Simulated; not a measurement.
The calculation used an electronic-structure code, DFT PBE, scalar-relativistic, plane waves, PAW. All cells share a 420 eV cutoff and Γ-centred k meshes spaced at most about 0.3 Å⁻¹ (about 0.25 or finer for metals, 2π included). No spin polarisation.

These are static total energies at zero pressure.

Question: Which of these relaxed structures of Zn₂Si₂N is the lowest in energy?
A.

```cif
data_structure
_symmetry_space_group_name_H-M 'P-6m2'
_symmetry_Int_Tables_number 187
_cell_length_a 2.9888
_cell_length_b 2.9888
_cell_length_c 9.7127
_cell_angle_alpha 90.000
_cell_angle_beta 90.000
_cell_angle_gamma 120.000
_cell_volume 75.14
loop_
_atom_site_label
_atom_site_type_symbol
_atom_site_symmetry_multiplicity
_atom_site_Wyckoff_symbol
_atom_site_fract_x
_atom_site_fract_y
_atom_site_fract_z
_atom_site_occupancy
Zn1 Zn 2 h 0.33333 0.66667 0.27842 1
Si1 Si 1 b 0.00000 0.00000 0.50000 1
Si2 Si 1 c 0.33333 0.66667 0.00000 1
N1 N 1 a 0.00000 0.00000 0.00000 1
```

B.

```cif
data_structure
_symmetry_space_group_name_H-M 'Cmmm'
_symmetry_Int_Tables_number 65
_cell_length_a 5.9455
_cell_length_b 10.5203
_cell_length_c 2.5754
_cell_angle_alpha 90.000
_cell_angle_beta 90.000
_cell_angle_gamma 90.000
_cell_volume 161.08
loop_
_atom_site_label
_atom_site_type_symbol
_atom_site_symmetry_multiplicity
_atom_site_Wyckoff_symbol
_atom_site_fract_x
_atom_site_fract_y
_atom_site_fract_z
_atom_site_occupancy
Zn1 Zn 4 i 0.00000 0.16686 0.00000 1
Si1 Si 4 h 0.72890 0.00000 0.50000 1
N1 N 2 b 0.50000 0.00000 0.00000 1
```

C.

```cif
data_structure
_symmetry_space_group_name_H-M 'I4/mmm'
_symmetry_Int_Tables_number 139
_cell_length_a 3.2593
_cell_length_b 3.2593
_cell_length_c 14.2842
_cell_angle_alpha 90.000
_cell_angle_beta 90.000
_cell_angle_gamma 90.000
_cell_volume 151.75
loop_
_atom_site_label
_atom_site_type_symbol
_atom_site_symmetry_multiplicity
_atom_site_Wyckoff_symbol
_atom_site_fract_x
_atom_site_fract_y
_atom_site_fract_z
_atom_site_occupancy
Zn1 Zn 4 d 0.00000 0.50000 0.25000 1
Si1 Si 4 e 0.50000 0.50000 0.08032 1
N1 N 2 a 0.00000 0.00000 0.00000 1
```

Answer: A. The next of these, B, lies 137 meV/atom higher. Forms: A P-6m2; B Cmmm; C I4/mmm. Counting Si or Zn atoms around N (for each partner element, those within 1.25 times its shortest distance or 1.15 times the sum of covalent radii, where it is the nearest in units of that sum or under 1.3; the shortest distance is added where it exceeds 1.18 times the sum of covalent radii): A has N 3; B has N 4; C has N 8 from 2.6 Å. C holds Si–Si pairs (shortest 2.29 Å) (bonds between like non-metal atoms; other contacts aren't counted). All come from invented guesses. Even the lowest of the cells shown lies +0.20 eV/atom against the elements.

Weakly bound directions are ill-defined at this level, which has no dispersion term (Cmmm), and this can change margins and order among such cells. Cells relaxed within their symmetry can be saddle points. Some structure types and database cells were kept out of the candidates from the start, so a known form may be missing.
